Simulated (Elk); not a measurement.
# CuO (Pm-3m) in Elk: equation of state

How stiff is CuO in PBE, and what volume does it want? The cell is scaled to several volumes.

Everything below comes from runs of Elk 11.2.3 (patched build). Logs are shortened: lines on timing, memory, paths and dates and some standing lists are left out, and cuts for length are marked.

## 1. The crystal as given

Symmetry: Pm-3m, No. 221, cubic system. The conventional cell has a = 2.553 Å, b = 2.553 Å, c = 2.553 Å, α = 90.00°, β = 90.00°, γ = 90.00°. Cu (site symmetry m-3m) has 8 O at 2.21 Å as nearest neighbours. O (site symmetry m-3m) is surrounded by 8 Cu at 2.21 Å.

Measurements of this composition are mostly on another form, of space group No. 15.

## 2. Equation of state, PBE, 7.82 Å³/atom (volume scaled by 0.94)

Contents of elk.in:

```
tasks
  0

xctype
  20

rgkmax
  10.0

gmaxvr
  20.0

lmaxapw
  10

lmaxo
  8

nrmtscf
  1.5

nxlo
  2

lorbcnd
  .true.

nempty
  8

epspot
  1e-06

epsengy
  1e-05

maxscl
  120

stype
  3

swidth
  0.001837466

tforce
  .true.

sppath
  './'

avec
  4.72515268568 0.00000000000 0.00000000000
  0.00000000000 4.72515268568 0.00000000000
  0.00000000000 0.00000000000 4.72515268568

atoms
  2
  'Cu.in'
  1
  0.0000000000 0.0000000000 0.0000000000   0.000 0.000 0.000
  'O.in'
  1
  0.5000000000 0.5000000000 0.5000000000   0.000 0.000 0.000

ngridk
  10 10 10
```

Contents of Cu.in:

```
 'Cu'                                       : spsymb
 'copper'                                   : spname
  -29.0000                                  : spzn
   115837.2717                              : spmass
  0.371391E-06    2.2300    42.9740    500    : rminsp, rmt, rmaxsp, nrmt
  10                                        : nstsp
   1   0   1   2.00000  T                   : nsp, lsp, ksp, occsp, spcore
   2   0   1   2.00000  T
   2   1   1   2.00000  T
   2   1   2   4.00000  T
   3   0   1   2.00000  T
   3   1   1   2.00000  F
   3   1   2   4.00000  F
   3   2   2   4.00000  F
   3   2   3   6.00000  F
   4   0   1   1.00000  F
   1                                        : apword
    0.1500   0  F                           : apwe0, apwdm, apwve
   0                                        : nlx
   5                                        : nlorb
   0   2                                    : lorbl, lorbord
    0.1500   0  F                           : lorbe0, lorbdm, lorbve
    0.1500   1  F
   1   2                                    : lorbl, lorbord
    0.1500   0  F                           : lorbe0, lorbdm, lorbve
    0.1500   1  F
   2   2                                    : lorbl, lorbord
    0.1500   0  F                           : lorbe0, lorbdm, lorbve
    0.1500   1  F
   1   2                                    : lorbl, lorbord
    0.1500   0  F                           : lorbe0, lorbdm, lorbve
   -2.6152   0  T
   2   2                                    : lorbl, lorbord
    0.1500   0  F                           : lorbe0, lorbdm, lorbve
   -0.1918   0  T
```

Contents of O.in:

```
 'O'                                        : spsymb
 'oxygen'                                   : spname
  -8.00000                                  : spzn
   29165.12205                              : spmass
  0.707107E-06    1.6700    30.4661    300    : rminsp, rmt, rmaxsp, nrmt
   4                                        : nstsp
   1   0   1   2.00000  T                   : nsp, lsp, ksp, occsp, spcore
   2   0   1   2.00000  F
   2   1   1   2.00000  F
   2   1   2   2.00000  F
   1                                        : apword
    0.1500   0  F                           : apwe0, apwdm, apwve
   0                                        : nlx
   3                                        : nlorb
   0   2                                    : lorbl, lorbord
    0.1500   0  F                           : lorbe0, lorbdm, lorbve
    0.1500   1  F
   1   2                                    : lorbl, lorbord
    0.1500   0  F                           : lorbe0, lorbdm, lorbve
    0.1500   1  F
   0   2                                    : lorbl, lorbord
    0.1500   0  F                           : lorbe0, lorbdm, lorbve
   -0.8727   0  T
```

Potentials or basis: APW+lo converged.

Run with:

```
$ OMP_NUM_THREADS=4 elk
```

INFO.OUT:

```text
┌─────────────────────────┐
│ Elk code version 11.2.3 │
└─────────────────────────┘

All units are atomic (Hartree, Bohr, etc.)

┌─────────────────────────────────────────────────┐
│ Ground-state run starting from atomic densities │
└─────────────────────────────────────────────────┘

Lattice vectors :
   4.725152686       0.000000000       0.000000000
   0.000000000       4.725152686       0.000000000
   0.000000000       0.000000000       4.725152686

Reciprocal lattice vectors :
   1.329731699       0.000000000       0.000000000
   0.000000000       1.329731699       0.000000000
   0.000000000       0.000000000       1.329731699

Unit cell volume      :    105.4988049
Brillouin zone volume :    2.351213493

Muffin-tin inner radius fraction :   0.1000000000E-01

Nuclei treated as point charges

Species : 1 (Cu)
 parameters loaded from : Cu.in
 name : copper
 nuclear charge    :   -29.00000000
 electronic charge :    29.00000000
 atomic mass :    115837.2717
 muffin-tin radius :    2.230000000
 number of radial points in muffin-tin :    749
 inner part over the whole radius :   0.9811377055E-02
 number on inner part of muffin-tin    :    533
 approximate nuclear radius :   0.7406004541E-04
 number of mesh points to nuclear radius :    267
 atomic positions (lattice), magnetic fields (Cartesian) :
  1 :   0.00000000  0.00000000  0.00000000    0.00000000  0.00000000  0.00000000

Species : 2 (O)
 parameters loaded from : O.in
 name : oxygen
 nuclear charge    :   -8.000000000
 electronic charge :    8.000000000
 atomic mass :    29165.12205
 muffin-tin radius :    1.670000000
 number of radial points in muffin-tin :    449
 inner part over the whole radius :   0.9935592259E-02
 number on inner part of muffin-tin    :    312
 approximate nuclear radius :   0.5115538663E-04
 number of mesh points to nuclear radius :    140
 atomic positions (lattice), magnetic fields (Cartesian) :
  1 :   0.50000000  0.50000000  0.50000000    0.00000000  0.00000000  0.00000000

Total number of atoms per unit cell :    2
Total muffin-tin volume :    65.96100502
 ratio of muffin-tin to unit cell volume :   0.6252298792

Spin treatment :
 spin-unpolarised

Number of Bravais lattice symmetries :   48
Number of crystal symmetries         :   48
Crystal has inversion symmetry
Real symmetric eigensolver will be used

k-point grid :     10    10    10
k-point offset :    0.000000000       0.000000000       0.000000000
k-point set is reduced with full crystal symmetry group
Total number of k-points :       56

Muffin-tin radius times maximum |G+k| :    10.00000000
 using average radius
Maximum |G+k| for APW functions       :    5.128205128
Maximum (1/2)|G+k|²                   :    13.14924392
Maximum |G| for potential and density :    20.00000000
Constant for pseudocharge density :   11
 order of it for each species :   18  18
 order of it for pair densities of each species (exact exchange by exxq0 0: 20) :   18  15
Radial integration step length :    1

G-vector grid sizes :     32    32    32
Number of G-vectors :    14243

Maximum angular momentum used for
 APW functions            :   10
 outer part of muffin-tin :    8
 inner part of muffin-tin :    2

Total nuclear charge    :   -37.00000000
Total core charge       :    14.00000000
Total valence charge    :    23.00000000
Total excess charge     :    0.000000000
Total electronic charge :    37.00000000

Effective Wigner radius, rₛ :   0.8796685571

Number of empty states         :     16
Total number of valence states :     28
Total number of core states    :     14

Conduction state local-orbitals added automatically
Third-order local-orbitals added for an l without core states : F
Total number of local-orbitals :    212

Exchange-correlation functional :     20     0     0
[... 21 lines left out ...]

Energies :
 Fermi                       :     0.22789050395732
 sum of occupied eigenvalues :     -985.46075717086
 electron kinetic            :      1751.2879202970
 core electron kinetic       :      1557.1674705606
[... 55 lines left out ...]
 muffin-tins (core leakage)
  species : 1 (Cu)
   atom 1                    :    27.21929512     (  0.4556594815E-03)
  species : 2 (O)
   atom 1                    :    7.957310937     ( -0.8946957291E-06)
 total in muffin-tins        :    35.17660605
 total calculated charge     :    36.99981850
 total charge                :    37.00000000
 error                       :   0.1815009645E-03

RMS change in Kohn-Sham potential (target) :    1.055825870     (  0.1000000000E-05)
Absolute change in total energy (target)   :   0.2453137325     (  0.1000000000E-04)

[... 15 loops left out; their totals and residuals stand in TOTENERGY.OUT and RMSDVS.OUT ...]

┌──────────────────┐
│ Loop number : 18 │
└──────────────────┘

Energies :
 Fermi                       :     0.34842622755375
 sum of occupied eigenvalues :     -981.00258803962
 electron kinetic            :      1758.8068609829
 core electron kinetic       :      1556.9515370972
 Coulomb                     :     -3412.7810735093
 Coulomb potential           :     -2640.8488314515
 nuclear-nuclear             :     -311.08545104587
 electron-nuclear            :     -3572.7969837999
 Madelung                    :     -2092.3566577836
 xc potential                :     -98.960617571004
 exchange                    :     -74.534446347831
 correlation                 :     -1.6943388887927
 electron entropic           :    -0.74156709832771E-03
 total energy                :     -1730.2037393302

Density of states at Fermi energy :    64.90528075
 (states/Hartree/unit cell)

Estimated indirect band gap :   0.8977545593E-03
 from k-point 11 to k-point 45
Estimated direct band gap   :   0.1474315820E-01
 at k-point 11

Charges :
 core                        :    14.00000000
 valence                     :    23.00000000
 interstitial                :    1.778043835
 muffin-tins (core leakage)
  species : 1 (Cu)
   atom 1                    :    27.90240683     (  0.4134415715E-03)
  species : 2 (O)
   atom 1                    :    7.319549336     ( -0.8931041839E-06)
 total in muffin-tins        :    35.22195616
 total calculated charge     :    36.99984251
 total charge                :    37.00000000
 error                       :   0.1574906384E-03

RMS change in Kohn-Sham potential (target) :   0.1130752849E-06 (  0.1000000000E-05)
Absolute change in total energy (target)   :   0.7681488114E-05 (  0.1000000000E-04)

Convergence targets achieved

┌──────────────────┐
│ Loop number : 19 │
└──────────────────┘

Energies :
 Fermi                       :     0.34842622605475
 sum of occupied eigenvalues :     -981.00258868068
 electron kinetic            :      1758.8068621999
 core electron kinetic       :      1556.9515370084
 Coulomb                     :     -3412.7810751278
 Coulomb potential           :     -2640.8488307806
 nuclear-nuclear             :     -311.08545104587
 electron-nuclear            :     -3572.7969876945
 Madelung                    :     -2092.3566597375
 xc potential                :     -98.960620099949
 exchange                    :     -74.534446445132
 correlation                 :     -1.6943388904215
 electron entropic           :    -0.74156716819450E-03
 total energy                :     -1730.2037398307

Density of states at Fermi energy :    64.90528844
 (states/Hartree/unit cell)

Estimated indirect band gap :   0.8977538033E-03
 from k-point 11 to k-point 45
Estimated direct band gap   :   0.1474315966E-01
 at k-point 11

Charges :
 core                        :    14.00000000
 valence                     :    23.00000000
 interstitial                :    1.778043835
 muffin-tins (core leakage)
  species : 1 (Cu)
   atom 1                    :    27.90240691     (  0.4134415650E-03)
  species : 2 (O)
   atom 1                    :    7.319549257     ( -0.8931045388E-06)
 total in muffin-tins        :    35.22195617
 total calculated charge     :    36.99984251
 total charge                :    37.00000000
 error                       :   0.1574906283E-03

┌──────────────────────────────┐
│ Self-consistent loop stopped │
└──────────────────────────────┘

Warning : core states of species 1 leak from the muffin-tin :   0.4134415650E-03

Wrote STATE.OUT

Warning : forces can be off the total's slope at a low rgkmax or by a GGA

Forces :
 species :    1 (Cu)
  atom :    1
   Hellmann-Feynman          :    -0.00000000    0.00000000    0.00000000
   IBS                       :     0.00000000    0.00000000    0.00000000
   total force               :     0.00000000    0.00000000    0.00000000
   total magnitude           :     0.00000000
 species :    2 (O)
  atom :    1
   Hellmann-Feynman          :    -0.00000000    0.00000000    0.00000000
   IBS                       :     0.00000000   -0.00000000    0.00000000
   total force               :     0.00000000   -0.00000000    0.00000000
   total magnitude           :     0.00000000
```

It took 15 s on 4 threads of Intel Xeon 6975P-C (Granite Rapids), shared host; peak memory 0.18 GiB.

What came out:

```yaml
Free_energy: -47081.2422 eV
Band_gap_on_the_k_mesh: none (metal or under the smearing width)
Density_of_states_at_the_Fermi_level: 2.39 states/eV per cell
```

Caveat: an odd number of electrons without spin polarisation forces a metal; a magnetic or distorted state may lie lower; the run has no spin polarisation; semilocal functionals often make such compounds metallic where correlation or magnetic order opens a gap, which also shifts bond lengths; some core charge leaks from the spheres.

## 3. Equation of state, PBE, 7.98 Å³/atom (volume scaled by 0.96)

Edit elk.in of step 2 so:

```diff
@@ -52,5 +52,5 @@
 avec
-  4.72515268568 0.00000000000 0.00000000000
-  0.00000000000 4.72515268568 0.00000000000
-  0.00000000000 0.00000000000 4.72515268568
+  4.75842950531 0.00000000000 0.00000000000
+  0.00000000000 4.75842950531 0.00000000000
+  0.00000000000 0.00000000000 4.75842950531
```

Cu.in is that of step 2.

O.in is that of step 2.

Potentials or basis: APW+lo converged.

Run with:

```
$ OMP_NUM_THREADS=4 elk
```

Wall time 15 s (4 threads of Intel Xeon 6975P-C (Granite Rapids), shared host); peak memory 0.18 GiB.

It converged, with:

```
Free energy                          : -47081.3168 eV
Band gap on the k mesh               : none (metal or under the smearing width)
Density of states at the Fermi level : 2.48 states/eV per cell
```

Caveat: an odd number of electrons without spin polarisation forces a metal; a magnetic or distorted state may lie lower; the run has no spin polarisation; semilocal functionals often make such compounds metallic where correlation or magnetic order opens a gap, which also shifts bond lengths; some core charge leaks from the spheres.

## 4. Equation of state, PBE, 8.15 Å³/atom (volume scaled by 0.98)

Edit elk.in of step 3 so:

```diff
@@ -52,5 +52,5 @@
 avec
-  4.75842950531 0.00000000000 0.00000000000
-  0.00000000000 4.75842950531 0.00000000000
-  0.00000000000 0.00000000000 4.75842950531
+  4.79124729762 0.00000000000 0.00000000000
+  0.00000000000 4.79124729762 0.00000000000
+  0.00000000000 0.00000000000 4.79124729762
```

Cu.in is that of step 3.

O.in is that of step 3.

Run with:

```
$ OMP_NUM_THREADS=4 elk
```

Run time: 15 s. Hardware: 4 threads of Intel Xeon 6975P-C (Granite Rapids), shared host; peak memory 0.18 GiB.

The run converged. Its results:

* Free energy: -47081.3778 eV
* Band gap on the k mesh: none (metal or under the smearing width)
* Density of states at the Fermi level: 2.57 states/eV per cell

Caveat: an odd number of electrons without spin polarisation forces a metal; a magnetic or distorted state may lie lower; the run has no spin polarisation; semilocal functionals often make such compounds metallic where correlation or magnetic order opens a gap, which also shifts bond lengths; some core charge leaks from the spheres.

## 5. Equation of state, PBE, 8.48 Å³/atom (volume scaled by 1.02)

Edit elk.in of step 4 so:

```diff
@@ -52,5 +52,5 @@
 avec
-  4.79124729762 0.00000000000 0.00000000000
-  0.00000000000 4.79124729762 0.00000000000
-  0.00000000000 0.00000000000 4.79124729762
+  4.85556701679 0.00000000000 0.00000000000
+  0.00000000000 4.85556701679 0.00000000000
+  0.00000000000 0.00000000000 4.85556701679
```

Cu.in is that of step 4.

O.in is that of step 4.

Run with:

```
$ OMP_NUM_THREADS=4 elk
```

Wall time 15 s (4 threads of Intel Xeon 6975P-C (Granite Rapids), shared host); peak memory 0.18 GiB.

Results (log left out):

* Free energy: -47081.4642 eV
* Band gap on the k mesh: none (metal or under the smearing width)
* Density of states at the Fermi level: 2.76 states/eV per cell

Caveat: an odd number of electrons without spin polarisation forces a metal; a magnetic or distorted state may lie lower; the run has no spin polarisation; semilocal functionals often make such compounds metallic where correlation or magnetic order opens a gap, which also shifts bond lengths; some core charge leaks from the spheres.

## 6. Equation of state, PBE, 8.65 Å³/atom (volume scaled by 1.04)

Edit elk.in of step 5 so:

```diff
@@ -52,5 +52,5 @@
 avec
-  4.85556701679 0.00000000000 0.00000000000
-  0.00000000000 4.85556701679 0.00000000000
-  0.00000000000 0.00000000000 4.85556701679
+  4.88709755620 0.00000000000 0.00000000000
+  0.00000000000 4.88709755620 0.00000000000
+  0.00000000000 0.00000000000 4.88709755620
```

Cu.in is that of step 5.

O.in is that of step 5.

Potentials or basis: APW+lo converged.

Run with:

```
$ OMP_NUM_THREADS=4 elk
```

It took 16 s on 4 threads of Intel Xeon 6975P-C (Granite Rapids), shared host; peak memory 0.17 GiB.

It converged, with:

```
Free energy                          : -47081.4920 eV
Band gap on the k mesh               : none (metal or under the smearing width)
Density of states at the Fermi level : 2.85 states/eV per cell
```

Caveat: an odd number of electrons without spin polarisation forces a metal; a magnetic or distorted state may lie lower; the run has no spin polarisation; semilocal functionals often make such compounds metallic where correlation or magnetic order opens a gap, which also shifts bond lengths; some core charge leaks from the spheres.

## 7. Equation of state, PBE, 8.81 Å³/atom (volume scaled by 1.06)

Edit elk.in of step 6 so:

```diff
@@ -52,5 +52,5 @@
 avec
-  4.88709755620 0.00000000000 0.00000000000
-  0.00000000000 4.88709755620 0.00000000000
-  0.00000000000 0.00000000000 4.88709755620
+  4.91822640540 0.00000000000 0.00000000000
+  0.00000000000 4.91822640540 0.00000000000
+  0.00000000000 0.00000000000 4.91822640540
```

Cu.in is that of step 6.

O.in is that of step 6.

Run with:

```
$ OMP_NUM_THREADS=4 elk
```

It took 17 s on 4 threads of Intel Xeon 6975P-C (Granite Rapids), shared host; peak memory 0.16 GiB.

The run converged. Its results:

- Free energy: -47081.5108 eV
- Band gap on the k mesh: none (metal or under the smearing width)
- Density of states at the Fermi level: 2.95 states/eV per cell

Caveat: an odd number of electrons without spin polarisation forces a metal; a magnetic or distorted state may lie lower; the run has no spin polarisation; semilocal functionals often make such compounds metallic where correlation or magnetic order opens a gap, which also shifts bond lengths; some core charge leaks from the spheres.

## 8. Equation of state, PBE

No new run: the results of the series are fitted here.

What came out:

```yaml
Equilibrium_volume: "9.15 Å³/atom (rough: see the caveat)"
Bulk_modulus: 173 GPa (rough)
```

Energy against volume, from the lowest point:
```
volume (Å³/atom)  energy (meV/atom)
           7.817             134.30
           7.983              97.00
           8.149              66.51
           8.316              42.14
           8.482              23.32
           8.648               9.42
           8.815               0.00
```

Caveat: the minimum lies near or beyond the end of the volumes run; the run has no spin polarisation.
